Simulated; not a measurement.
# H-SiSi-Cl chair bilayer (like faces together) in a perpendicular field

Aim: how the H-SiSi-Cl chair bilayer (like faces together) screens a field along its normal, and what the field does to its bands. A positive field points along +c.

Method: plane-wave DFT, RPBE-D3(BJ), built-in PAW (set soft_1); PAW set soft_1, in the first sound run; inputs show where later runs differ.

## Step 1: Set-up

The cell holds 8 atoms: 2 Cl, 4 Si and 2 H. Cell: a = 3.663 Å, b = 3.663 Å, c = 52.780 Å, α = 90.0°, β = 90.0°, γ = 120.0°. Regions: layer 1: H-SiSi-Cl chair, 4 atoms (1 Cl, 2 Si and 1 H); layer 2: H-SiSi-Cl chair, 4 atoms (1 Cl, 2 Si and 1 H). Vacuum lies along c.

## Step 2: Relaxation

The starting cell is a guess, so the in-plane lattice and the atoms are relaxed first, with the slab cut off from its images along the normal.

Contents of input.yaml:

```yaml
crystal:
  lattice:
    - [3.663, 0.0, 0.0]
    - [-1.8315, 3.1722510541, 0.0]
    - [0.0, 0.0, 52.7800000018]
  atoms:
    - { symbol: Cl, position: [0.6666666667, 0.3333333333, 0.3969306555] }
    - { symbol: Si, position: [0.6666666667, 0.3333333333, 0.4372868511] }
    - { symbol: Si, position: [0.3333333333, 0.6666666667, 0.4513073134] }
    - { symbol: H, position: [0.3333333333, 0.6666666667, 0.4782114437] }
    - { symbol: Cl, position: [0.0, 0.0, 0.6030693445] }
    - { symbol: Si, position: [0.0, 0.0, 0.5627131489] }
    - { symbol: Si, position: [0.6666666667, 0.3333333333, 0.5486926866] }
    - { symbol: H, position: [0.6666666667, 0.3333333333, 0.5217885563] }
  periodic: [true, true, false]
kpoints:
  mp_grid: { grid: [12, 12, 1] }
hamiltonian:
  xc: rpbe
  dispersion: d3bj
  pseudopotentials: { kind: paw, paw: { folder: soft_1 } }
scf:
  occupations: { method: fermi_dirac, width: 0.05 }
  convergence: { dr2_threshold: 1.0e-09 }
relax:
  f_tol: 0.004
  max_steps: 90
  cell: {}
output:
  write_potential: true
  write_density: true
  volumetric_format: npy
```

Command:

```sh
> dft run input.yaml --threads 4 --pin off --max-ram 6144MiB --backend cpu --events-out ev --progress --plain --runs-dir out
```

Numbers of over 12 decimals in the logs are rounded to 6 here.

Output:

```text
Warning: relax.cell: scf.convergence.dr2_threshold = 1e-9 eV is looser than the 1.83497012567e-10 eV advised for a relaxation that steers and ends on the stress (1e-10 eV for each atom of the cell: 8, times the square of relax.cell.stress_2d_tol = 0.05 N/m over 20.9 Å (the atoms' height at the walk's start and 5 Å past either face), 2.395e-2 GPa, over a crystal's default 0.05). What an SCF threshold leaves in a stress goes as its square root, and in the free energy as the threshold itself, and one threshold admits the most on a small cell: [figures from the program's tests cut] Set scf.convergence.dr2_threshold to 1.83497012567e-10 eV or tighter. [rest of the remark cut]
Engine: dft, aarch64-unknown-linux-gnu
Pseudopotentials: kind: paw
Pseudopotential: Cl, paw, valence charge 7, recommended cutoff 420 eV (normal), soft_1/Cl.paw
Pseudopotential: Si, paw, valence charge 4, recommended cutoff 420 eV (normal), soft_1/Si.paw
Pseudopotential: H, paw, valence charge 1, recommended cutoff 420 eV (normal), soft_1/H.paw
Functional definition: RPBE
  parameter kappa = 0.804
  parameter beta = 0.066725
  exchange = rpbe_x(kappa = kappa, mu = beta*pi^2/3)
  correlation = pbe_c(beta = beta)
Crystal: 8 atoms, lattice volume = 613.301 Å³
Basis set: ecut = 420 eV, 11913 PW (Γ), exchange–correlation on 50×50×720 points (8 copies of the dense FFT grid, shifted against one another)
Bands: 24, of which v1, the nominal top of the filled ones, is band 16 counted from 1 (15 counted from 0)
Symmetry: 6 space group operations
Space group: P3m1 (ITA 156), of the structure as read, at distance tolerance 8.5e-5 Å
k-points: 19 of 144 (time reversal used)
Non-local potential: Cl, projectors of the file, l = 0: 2, l = 1: 2, l = 2: 1
Non-local potential: Si, projectors of the file, l = 0: 2, l = 1: 2, l = 2: 1
Non-local potential: H, projectors of the file, l = 0: 2, l = 1: 1
PAW form: soft (Blöchl's): semilocal exchange-correlation on the pseudo side does not see the compensation charge
PAW frozen core: Cl, regenerated for the run's functional, and the local potential with it (the file was generated under x = pbe(κ = 0.804, μ = 0.219515), c = pbe(β = 0.066725))
PAW frozen core: Si, regenerated for the run's functional, and the local potential with it (the file was generated under x = pbe(κ = 0.804, μ = 0.219515), c = pbe(β = 0.066725))
PAW one-centre angular grid: Cl, 110 points (default); XC on 64 Gauss nodes
PAW one-centre angular grid: Si, 110 points (default); XC on 64 Gauss nodes
PAW one-centre angular grid: H, 110 points (default); XC on 64 Gauss nodes
Initial density: superposition of atomic densities (neutral atoms: chi_scale 0, normalization atom)
Initial wavefunctions: pseudopotential atomic-orbital guess
Functional: x = rpbe, c = pbe(β = 0.066725)
SCF iter   1: F=—  HF=-4762.268315 eV  |F-HF|=—  |Δ(HF+E_count)|=         —  Δρ=2.88e-2  dr2=4.43e0  ethr=3.10e-3  ⟨swp⟩=19.8  Hψ=5283  notcnv=0  defer=1
preconditioner: auto → Resta (q_TF=auto, 1.668 Å⁻¹)  ε∞=1.7  [insulator: Δε(μ)=2.069 eV  Ē_g=10.164 eV  σ=0.050 eV  W_gap=1.00  n_scr=28 (ndim 8)  ℏωp=8.5 eV  f_vac=0.721  D(μ)=0.00/eV (n_scr^D=0)  ε∞_Penn≈1.7  vacuum switching on, ρ_ref=7.5e-3 e/Å³]
SCF iter   2: F=—  HF=-4761.227164 eV  |F-HF|=—  |Δ(HF+E_count)|=    1.04e0  Δρ=1.30e-2  dr2=9.21e-1  ethr=3.10e-3  ⟨swp⟩=3.5  Hψ=1030  notcnv=0  defer=57
SCF iter   3: F=—  HF=-4761.066050 eV  |F-HF|=—  |Δ(HF+E_count)|=   1.61e-1  Δρ=2.53e-3  dr2=2.57e-1  ethr=2.88e-3  ⟨swp⟩=4.4  Hψ=996  notcnv=0  defer=57
SCF iter   4: F=—  HF=-4761.028311 eV  |F-HF|=—  |Δ(HF+E_count)|=   3.77e-2  Δρ=1.02e-3  dr2=2.24e-2  ethr=8.03e-4  ⟨swp⟩=4.0  Hψ=928  notcnv=0  defer=52
SCF iter   5: F=—  HF=-4761.028980 eV  |F-HF|=—  |Δ(HF+E_count)|=   6.70e-4  Δρ=4.95e-4  dr2=1.29e-3  ethr=7.00e-5  ⟨swp⟩=3.2  Hψ=921  notcnv=0  defer=49
SCF iter   6: F=—  HF=-4761.030110 eV  |F-HF|=—  |Δ(HF+E_count)|=   1.13e-3  Δρ=1.18e-4  dr2=9.95e-5  ethr=4.04e-6  ⟨swp⟩=3.6  Hψ=976  notcnv=0  defer=49
SCF iter   7: F=—  HF=-4761.030297 eV  |F-HF|=—  |Δ(HF+E_count)|=   1.87e-4  Δρ=2.97e-5  dr2=6.99e-6  ethr=3.11e-7  ⟨swp⟩=2.8  Hψ=837  notcnv=0  defer=49
SCF iter   8: F=—  HF=-4761.030309 eV  |F-HF|=—  |Δ(HF+E_count)|=   1.19e-5  Δρ=9.48e-6  dr2=1.13e-6  ethr=2.19e-8  ⟨swp⟩=2.8  Hψ=837  notcnv=0  defer=49
SCF iter   9: F=—  HF=-4761.030330 eV  |F-HF|=—  |Δ(HF+E_count)|=   2.07e-5  Δρ=8.24e-6  dr2=3.03e-6  ethr=3.53e-9  ⟨swp⟩=3.0  Hψ=907  notcnv=0  defer=49  recentre
SCF iter  10: F=—  HF=-4761.030330 eV  |F-HF|=—  |Δ(HF+E_count)|=   4.27e-7  Δρ=1.56e-6  dr2=2.36e-8  ethr=3.53e-9  ⟨swp⟩=2.8  Hψ=623  notcnv=0  defer=49
SCF iter  11: F=—  HF=-4761.030330 eV  |F-HF|=—  |Δ(HF+E_count)|=   3.91e-8  Δρ=5.28e-7  dr2=2.33e-9  ethr=7.37e-11  ⟨swp⟩=3.2  Hψ=982  notcnv=0  defer=49
SCF iter  12: F=-4761.030330 eV  HF=-4761.030330 eV  |F-HF|=1.57e-10  |Δ(HF+E_count)|=   2.43e-9  Δρ=2.18e-7  dr2=7.07e-10  ethr=3.13e-12  ⟨swp⟩=12.5  Hψ=3511  notcnv=0
SCF 1 converged in 12 iterations: F = -4761.030330 eV  dr2 = 7.07e-10
  greatest PAW one-centre occupation: 0.910 electrons in one spin orbital (limit 2), on the Cl atom at site 4 (counted from 0), in its partial waves of l = 0
relax step   1: F+E_penalty+E_count = -4761.03032964 eV  Δ(F+E_penalty+E_count) = +0.000e0 eV  max|allowed force component| = 1.771e0 eV/Å  Δτ_max = 0.0000 Å  P = +8.238 N/m  Ω = 613.301 Å³  fix = [c, alpha, beta]  reactions: c +0.000 N/m  (12 SCF iters, accepted)
Crystal: 8 atoms, lattice volume = 642.593 Å³
Basis set: ecut = 420 eV, 12621 PW (Γ), exchange–correlation on 50×50×720 points (8 copies of the dense FFT grid, shifted against one another)
Initial density: handed on by an earlier stage of this run
Initial wavefunctions: those handed on with the density
iter 1 solved again at ethr=1.54e-3 eV; its pass at ethr=3.10e-3 eV (dr2=4.93e-1 eV) is discarded
SCF iter   1: F=—  HF=-4761.501062 eV  |F-HF|=—  |Δ(HF+E_count)|=         —  Δρ=9.51e-3  dr2=5.19e-1  ethr=1.54e-3  ⟨swp⟩=1.6  Hψ=4395  notcnv=0
preconditioner: auto → Resta (q_TF=auto, 1.655 Å⁻¹)  ε∞=1.7  [insulator: Δε(μ)=1.865 eV  Ē_g=9.991 eV  σ=0.050 eV  W_gap=1.00  n_scr=26 (ndim 8)  ℏωp=8.3 eV  f_vac=0.733  D(μ)=0.00/eV (n_scr^D=0)  ε∞_Penn≈1.7  vacuum switching on, ρ_ref=7.2e-3 e/Å³]
SCF iter   2: F=—  HF=-4761.428753 eV  |F-HF|=—  |Δ(HF+E_count)|=   7.23e-2  Δρ=3.73e-3  dr2=1.36e-1  ethr=1.54e-3  ⟨swp⟩=5.1  Hψ=1274  notcnv=0  defer=12
SCF iter   3: F=—  HF=-4761.420695 eV  |F-HF|=—  |Δ(HF+E_count)|=   8.06e-3  Δρ=2.64e-3  dr2=6.69e-2  ethr=4.26e-4  ⟨swp⟩=5.0  Hψ=1055  notcnv=0  defer=39
[...]
relax step   8: F+E_penalty+E_count = -4761.49857663 eV  Δ(F+E_penalty+E_count) = -3.700e-5 eV  max|allowed force component| = 3.440e-2 eV/Å  Δτ_max = 0.0436 Å  P = -0.018 N/m  Ω = 667.407 Å³  energy of the carried Pulay correction = -2.195e-3 eV  fix = [c, alpha, beta]  reactions: c -0.000 N/m  (10 SCF iters, accepted)
relax step   9: F+E_penalty+E_count = -4761.49864106 eV  Δ(F+E_penalty+E_count) = -6.443e-5 eV  max|allowed force component| = 2.491e-2 eV/Å  Δτ_max = 0.0175 Å  P = +0.004 N/m  Ω = 667.669 Å³  energy of the carried Pulay correction = -2.205e-3 eV  fix = [c, alpha, beta]  reactions: c +0.000 N/m  (9 SCF iters, accepted)
relax step  10: F+E_penalty+E_count = -4761.49866081 eV  Δ(F+E_penalty+E_count) = -1.975e-5 eV  max|allowed force component| = 1.640e-2 eV/Å  Δτ_max = 0.0263 Å  P = +0.042 N/m  Ω = 668.014 Å³  energy of the carried Pulay correction = -2.219e-3 eV  fix = [c, alpha, beta]  reactions: c +0.000 N/m  (10 SCF iters, accepted)
relax step  11: F+E_penalty+E_count = -4761.49868351 eV  Δ(F+E_penalty+E_count) = -2.270e-5 eV  max|allowed force component| = 3.559e-3 eV/Å  Δτ_max = 0.0117 Å  P = +0.006 N/m  Ω = 667.953 Å³  energy of the carried Pulay correction = -2.216e-3 eV  fix = [c, alpha, beta]  reactions: c +0.000 N/m  (9 SCF iters, accepted)
Basis set: ecut = 420 eV, 13029 PW (Γ), exchange–correlation on 54×54×720 points (8 copies of the dense FFT grid, shifted against one another)
Initial wavefunctions: pseudopotential atomic-orbital guess (no wavefunctions were taken with the density)
iter 1 solved again at ethr=1.43e-6 eV; its pass at ethr=3.10e-3 eV (dr2=4.57e-4 eV) is discarded
SCF iter   1: F=—  HF=-4761.497222 eV  |F-HF|=—  |Δ(HF+E_count)|=         —  Δρ=1.29e-4  dr2=4.82e-6  ethr=1.43e-6  ⟨swp⟩=5.2  Hψ=6883  notcnv=0
preconditioner: auto → Resta (q_TF=auto, 1.644 Å⁻¹)  ε∞=1.7  [insulator: Δε(μ)=1.376 eV  Ē_g=10.069 eV  σ=0.050 eV  W_gap=1.00  n_scr=26 (ndim 8)  ℏωp=8.1 eV  f_vac=0.761  D(μ)=0.00/eV (n_scr^D=0)  ε∞_Penn≈1.7  vacuum switching on, ρ_ref=7.4e-3 e/Å³]
SCF iter   2: F=—  HF=-4761.500079 eV  |F-HF|=—  |Δ(HF+E_count)|=   2.86e-3  Δρ=6.45e-5  dr2=1.21e-6  ethr=1.51e-8  ⟨swp⟩=3.2  Hψ=1019  notcnv=0
SCF iter   3: F=—  HF=-4761.501405 eV  |F-HF|=—  |Δ(HF+E_count)|=   1.33e-3  Δρ=9.41e-6  dr2=1.33e-6  ethr=3.78e-9  ⟨swp⟩=3.5  Hψ=992  notcnv=0
SCF iter   4: F=—  HF=-4761.501431 eV  |F-HF|=—  |Δ(HF+E_count)|=   2.65e-5  Δρ=3.67e-6  dr2=2.18e-8  ethr=3.78e-9  ⟨swp⟩=1.9  Hψ=593  notcnv=0
SCF iter   5: F=—  HF=-4761.501442 eV  |F-HF|=—  |Δ(HF+E_count)|=   1.08e-5  Δρ=8.76e-7  dr2=1.10e-8  ethr=6.80e-11  ⟨swp⟩=3.8  Hψ=1162  notcnv=0
SCF iter   6: F=—  HF=-4761.501441 eV  |F-HF|=—  |Δ(HF+E_count)|=   2.97e-7  Δρ=3.84e-7  dr2=1.52e-9  ethr=3.45e-11  ⟨swp⟩=2.5  Hψ=748  notcnv=0
SCF iter   7: F=-4761.501442 eV  HF=-4761.501442 eV  |F-HF|=8.02e-8  |Δ(HF+E_count)|=   2.25e-7  Δρ=1.62e-7  dr2=8.00e-10  ethr=3.13e-12  ⟨swp⟩=19.6  Hψ=4435  notcnv=0
SCF 12 converged in 7 iterations: F = -4761.501442 eV  dr2 = 8.00e-10
relax step  12: F+E_penalty+E_count = -4761.50144178 eV  Δ(F+E_penalty+E_count) = -2.758e-3 eV  max|allowed force component| = 2.744e-3 eV/Å  Δτ_max = 0.0000 Å  P = +0.025 N/m  Ω = 667.953 Å³  fix = [c, alpha, beta]  reactions: c +0.000 N/m  stress off target by 2.54e-2 N/m on what of the cell is left free  SCF on the basis re-selected at this cell (its energy is not comparable with the rows above)  (7 SCF iters)
basis re-selected at this cell: Δ(F+E_penalty+E_count) = -2.758e-3 eV, ΔP = +0.019 N/m vs the last step (what re-selecting the basis moved, of the pressure what is left beyond the Pulay correction that the steps carried, after the strain that the cell walked since its last selection, with what the two solves' SCF thresholds leave and, on support functions, any second-order correction that the steps lacked; it is no measure of the basis error at this ecutwfc). The dense FFT grid was sized anew with the basis: this SCF ran on 27×27×360 points, the steps before it on 25×25×360, so part of this shift can come from that change (see relax.cell in the input reference). [rest of the remark cut]
WARN: The input density's exchange-correlation potential varies sharply where the density is thin. Do not read a vacuum level from v_tot or v_xc, or from such a field of the output density. On a cell that repeats whose density bears no net charge and no dipole along the vacuum's axis use v_es (v_loc + v_h of the components); under efield.dipole_correction with no amplitude use v_es + v_field, which holds any external [...]
SCF converged after 7 iterations
Free energy (F): -4761.501442 eV
Harris-Foulkes:  -4761.501442 eV  (|F-HF|=8.02e-8)
Internal energy: -4761.501442 eV  (E = F + TS)
E sigma→0 (E₀):  -4761.501442 eV
Entropy (-TS):   -0.000000 eV (-0.000 meV/atom)
Fermi energy:    -5.186204 eV
--- Per-component energies (eV) ---
  E_band       = -370.613689
  E_kinetic    = 499.945996
  E_local      = -69092.540329  (includes V_loc(G=0)·N_el)
  E_nonlocal   = 152.445779
  E_hartree    = 34264.804795
  E_xc         = -461.321280
  E_vxc        = -448.375413  (∫ρ·V_xc dr)
  E_paw        = -3384.278157  (= ΣΔE_a)
  E_vpaw       = -11.697544  (= ΣTr[D̂ρ^β])
  E_aug_tail   = -0.001583  (compensation charges beyond the density's cutoff)
  E_ewald      = 33264.847354
  E_disp       = -5.224232  (pairwise vdW)
  E_core_change = -0.179786  (= ΣΔE_core)
  E_smearing   = -0.000000  (= −TS)
  E_closure    = -0.000000  (closes the sum)
  Σ components = -4761.501442   (vs F -4761.501442, Δ=0.00e0)
--- Forces (eV/Å), atoms counted from 1 ---
  atom   1  Cl    -0.00000000    -0.00000000     0.00113363
  atom   2  Si     0.00000000     0.00000000    -0.00062294
  atom   3  Si     0.00000000    -0.00000000     0.00050875
  atom   4  H      0.00000000     0.00000000    -0.00088741
  atom   5  Cl    -0.00000000    -0.00000000    -0.00224770
  atom   6  Si     0.00000000     0.00000000     0.00019059
  atom   7  Si     0.00000000    -0.00000000     0.00274185
  atom   8  H      0.00000000    -0.00000000    -0.00083179
  max |Σ_I F_I| component: 1.50e-5 eV/Å
--- 2D stress c σ (N/m, compression-positive) ---
        0.025397      -0.000000      -0.000000
       -0.000000       0.025397      -0.000000
       -0.000000      -0.000000       0.000000
  P = ½ c Tr σ = 0.0254 N/m
--- Band table (eV; the first three rows and the last of 19) ---
  k-point 0: bands = [... 12 lower, -5.9889, -5.9889, -5.9007, -5.9007, -4.5250, -3.6341, -2.2751, -2.2751, ... 4 higher]
  k-point 1: bands = [... 12 lower, -6.4671, -6.3888, -6.1357, -6.0213, -4.1996, -3.2716, -2.3314, -2.1557, ... 4 higher]
  k-point 2: bands = [... 12 lower, -7.3636, -6.9772, -6.4444, -6.2999, -3.9445, -3.1315, -2.5111, -1.8771, ... 4 higher]
  k-point 18: bands = [... 12 lower, -8.4975, -8.3191, -8.1721, -7.9448, -2.8456, -2.2940, -1.6395, -0.9150, ... 4 higher]
  the weakly bound empty levels are not read free of the cell's end (no_gap_told)
--- Relaxed structure (11 steps of the walk, 11 accepted, 1 SCFs on fresh bases) ---
  F+E_penalty+E_count = -4761.50144178 eV   max|allowed force component| = 2.744e-3 eV/Å   (the final SCF, on the basis selected at the relaxed cell)
  cell:  # Å, volume = 667.9527 Å³
    - [3.822723, 0.0, 0]
    - [-1.911362, 3.310575, 0]
    - [0, 0, 52.7800000018]
  atoms:
    - { symbol: Cl, position: [0.666667, 0.333333, 0.415301] }
    - { symbol: Si, position: [0.666667, 0.333333, 0.454417] }
    - { symbol: Si, position: [0.333333, 0.666667, 0.468013] }
    - { symbol: H, position: [0.333333, 0.666667, 0.496214] }
    - { symbol: Cl, position: [-2.2798227802479686e-18, -9.251858538489117e-17, 0.584666] }
    - { symbol: Si, position: [-9.50213648038767e-19, -9.251858538489117e-17, 0.545556] }
    - { symbol: Si, position: [0.666667, 0.333333, 0.532007] }
    - { symbol: H, position: [0.666667, 0.333333, 0.503826] }
```

Elapsed: 2.9 min, on 4 threads of Arm Neoverse N1, shared host; peak memory 1 GiB.

The steps of the relaxation:

```
step  energy less that of the first step (eV)  largest force component (eV/Å)  volume (Å³)
   1                                   0.0000                          1.7706       613.30
   2                                  -0.3832                          0.5533       642.59
   3                                  -0.4461                          0.0971       658.15
   4                                  -0.4556                          0.1080       664.91
   5                                  -0.4618                          0.1222       666.83
   6                                  -0.4667                          0.0716       666.45
   7                                  -0.4682                          0.0178       666.81
   8                                  -0.4682                          0.0344       667.41
   9                                  -0.4683                          0.0249       667.67
  10                                  -0.4683                          0.0164       668.01
  11                                  -0.4684                          0.0036       667.95
 12*                                  -0.4711                          0.0027       667.95
```

Relaxation steps marked * repeat the geometry before them on a plane-wave basis chosen anew for their cell, so energy and pressure can jump there.

Forces are held to the 6 operations that the run works with; a distortion that breaks them can't arise in this run.

```
cell as run  before  after  change
      a (Å)   3.663  3.823  +4.4 %
      b (Å)   3.663  3.823  +4.4 %
```

The atoms that moved most (Å, along periodic axes as changes of fractional coordinates times the final cell, across vacuum about the mean position):

```
atom     dx     dy      dz  length
 Cl5  0.000  0.000  -0.971   0.971
 Cl1  0.000  0.000   0.970   0.970
  H4  0.000  0.000   0.950   0.950
  H8  0.000  0.000  -0.948   0.948
 Si6  0.000  0.000  -0.906   0.906
 Si2  0.000  0.000   0.904   0.904
 Si3  0.000  0.000   0.882   0.882
 Si7  0.000  0.000  -0.881   0.881
```

The lattice constant a goes from 3.663 to 3.823 Å.

(Part 1 of 4 ends here.)

[Logs are printed without paths, hosts, clocks, repeated set-up lines and the standing remarks that a program may print on its own settings, such as how far it seeks lower states.]

[Hosts, paths, dates, database ids (printed as entryN), source tags and the programs' standing remarks are cut or masked in the printed files.]

[Maps of the electrostatic potential energy from the program leave out the sawtooth potential of an applied field or a dipole correction, so their vacuum need not be flat; planar profiles and work functions include it.]
